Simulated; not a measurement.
Method: DFT PBE, scalar-relativistic, plane waves, PAW. Settings: cutoff 420 eV, Γ-centred meshes spaced at most about 0.3 Å⁻¹, and about 0.25 Å⁻¹ or finer for metals (2π included), Gaussian smearing. No spin polarisation.

Temperature and zero-point effects are left out.

Question: Which of these relaxed structures of Al4Ga3 is the lowest in energy?
A.

```cif
data_structure
_symmetry_space_group_name_H-M 'P-3m1'
_symmetry_Int_Tables_number 164
_cell_length_a 2.9391
_cell_length_b 2.9391
_cell_length_c 16.2317
_cell_angle_alpha 90.000
_cell_angle_beta 90.000
_cell_angle_gamma 120.000
_cell_volume 121.43
loop_
_atom_site_label
_atom_site_type_symbol
_atom_site_symmetry_multiplicity
_atom_site_Wyckoff_symbol
_atom_site_fract_x
_atom_site_fract_y
_atom_site_fract_z
_atom_site_occupancy
Al1 Al 2 d 0.33333 0.66667 0.35719 1
Al2 Al 2 d 0.66667 0.33333 0.93049 1
Ga1 Ga 2 c 0.00000 0.00000 0.21292 1
Ga2 Ga 1 b 0.00000 0.00000 0.50000 1
```

B.

```cif
data_structure
_symmetry_space_group_name_H-M 'P6mm'
_symmetry_Int_Tables_number 183
_cell_length_a 5.3288
_cell_length_b 5.3288
_cell_length_c 5.2088
_cell_angle_alpha 90.000
_cell_angle_beta 90.000
_cell_angle_gamma 120.000
_cell_volume 128.09
loop_
_atom_site_label
_atom_site_type_symbol
_atom_site_symmetry_multiplicity
_atom_site_Wyckoff_symbol
_atom_site_fract_x
_atom_site_fract_y
_atom_site_fract_z
_atom_site_occupancy
Al1 Al 3 c 0.50000 0.00000 0.55531 1
Al2 Al 1 a 0.00000 0.00000 0.33283 1
Ga1 Ga 2 b 0.33333 0.66667 0.05426 1
Ga2 Ga 1 a 0.00000 0.00000 0.84003 1
```

C.

```cif
data_structure
_symmetry_space_group_name_H-M 'I-43m'
_symmetry_Int_Tables_number 217
_cell_length_a 6.3953
_cell_length_b 6.3953
_cell_length_c 6.3953
_cell_angle_alpha 90.000
_cell_angle_beta 90.000
_cell_angle_gamma 90.000
_cell_volume 261.57
loop_
_atom_site_label
_atom_site_type_symbol
_atom_site_symmetry_multiplicity
_atom_site_Wyckoff_symbol
_atom_site_fract_x
_atom_site_fract_y
_atom_site_fract_z
_atom_site_occupancy
Al1 Al 8 c 0.16163 0.16163 0.16163 1
Ga1 Ga 6 b 0.50000 0.00000 0.00000 1
```

Answer: A. The next of these, B, lies 56 meV/atom higher. Forms: A P-3m1; B P6mm; C I-43m. Counting all near atoms (those within 1.25 times the shortest distance at each site; a plus sign parts nearer from farther groups; a slash parts the counts of unlike sites): A has Al 12, Ga 12; B has Al 8/12, Ga 2+6/15; C has Al 3+3+3, Ga 4+8. All come from invented guesses. The lowest form computed isn't among them: it has Al and Ga ordered on fcc sites, space group R-3m (No. 166), 17.5 Å³/atom and lies 15 meV/atom below the best shown. Even the lowest of the cells shown lies +0.04 eV/atom against the elements.

Cells relaxed within their symmetry can be saddle points. Some types were kept out of the candidates beforehand, so the set may lack a known form.
